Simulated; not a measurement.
TiS (CsCl type), DFT, PBE, norm-conserving pseudopotentials, the program's default files, scalar-relativistic, on 1 thread of Arm Neoverse V1 (shared host).

Command: `dft run input.yaml --threads 1 --pin off --max-ram 2048MiB --backend cpu --events-out ev --progress --plain --runs-dir out`

```yaml
crystal:
  lattice:
    - [2.7109287275, 0.0, 0.0]
    - [0.0, 2.7109287275, 0.0]
    - [0.0, 0.0, 2.7109287275]
  atoms:
    - { symbol: Ti, position: [0.0, 0.0, 0.0] }
    - { symbol: S, position: [0.5, 0.5, 0.5] }
kpoints:
  mp_grid: { grid: [15, 15, 15] }
scf:
  occupations: { method: fermi_dirac, width: 0.05 }
hamiltonian:
  xc: pbe
  pseudopotentials: { kind: nc }
output:
  forces: true
  stress: true
  eigenvalues: true
```

Problem. How large is the problem that the program sets up?

Solution. 120 irreducible k-points, 1791 plane waves at Γ, 13 bands.

Problem. About how long does it take?

Solution. 8.7 s of wall time for 6 SCF iterations. Times on shared machines scatter by tens of per cent.
